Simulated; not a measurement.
All numbers below come from DFT PBE, scalar-relativistic, plane waves, PAW. All cells share a 420 eV cutoff and Γ-centred k meshes spaced at most about 0.3 Å⁻¹ (about 0.25 or finer for metals, 2π included). No spin polarisation.

Each guess is relaxed in cell and atoms at zero pressure, on a coarse mesh first where it starts far from rest and then on a converged one. The steps can't lower the symmetry of the start, but it can rise. Energies are static (0 K, no zero-point motion).

Two unrelaxed guesses for CaAl4O:

A.

```
Ca Al O
1.0
     4.39356    0.00000    0.00000
     0.00000    4.39356    0.00000
     0.00000    0.00000    6.19551
Ca Al O
1 4 1
Direct
  0.50000 0.50000 0.50000
  0.50000 0.00000 0.74904
  0.00000 0.50000 0.25096
  0.50000 0.00000 0.25096
  0.00000 0.50000 0.74904
  0.00000 0.00000 0.00000
```

B.

```
Ca Al O
1.0
     2.62043   -4.40716    0.00000
     2.62043    4.40716    0.00000
     0.00000    0.00000    4.21360
Ca Al O
1 4 1
Direct
  0.00000 0.00000 0.00000
  0.66849 0.33151 0.00000
  0.33151 0.66849 0.00000
  0.50000 0.00000 0.50000
  0.00000 0.50000 0.50000
  0.50000 0.50000 0.50000
```

Question: Where do they end, and which end is lower?

Answer: B ends lower, by 53 meV/atom. A: P4/mmm at 19.9 Å³/atom → P4/mmm at 20.0 Å³/atom; B: Cmmm at 16.2 Å³/atom → Cmmm at 17.9 Å³/atom. Counting Al or Ca atoms around O (for each partner element, those within 1.25 times its shortest distance or 1.15 times the sum of covalent radii, where it is the nearest in units of that sum or under 1.3; the shortest distance is added where it exceeds 1.18 times the sum of covalent radii), the end of A has O 8 from 2.4 Å and the end of B has O 8 from 2.5 Å. End of A. Conventional cell: a = 3.903 Å, c = 7.890 Å. Around Ca lie 8 Al at 3.17 Å and 4 Ca at 3.90 Å; Al has 2 O at 2.43 Å, 5 Al at 2.76–2.88 Å and 2 Ca at 3.17 Å; O is surrounded by 8 Al at 2.43 Å. End of B. Conventional cell: a = 5.558 Å, b = 8.266 Å, c = 4.664 Å. Around Ca lie 2 Al at 2.85 Å and 4 Al at 3.06 Å; Al on a site of symmetry m2m is surrounded by 1 Al at 2.56 Å, 2 O at 2.66 Å, 4 Al at 2.83 Å, 1 Ca at 2.85 Å, 2 Ca at 3.06 Å and 2 Al at 3.19 Å; O is surrounded by 4 Al at 2.49 Å and 4 Al at 2.66 Å; 1 more site not described.

Ends held by symmetry can be saddle points. Neither end is the lowest form computed: that has space group Pm (No. 6) and lies 0.61 eV/atom below the better end. A magnetic state wasn't ruled out in cells without spin, among them Cmmm, P4/mmm. Some candidate types were left out of the draw beforehand, so a known form may be missing.
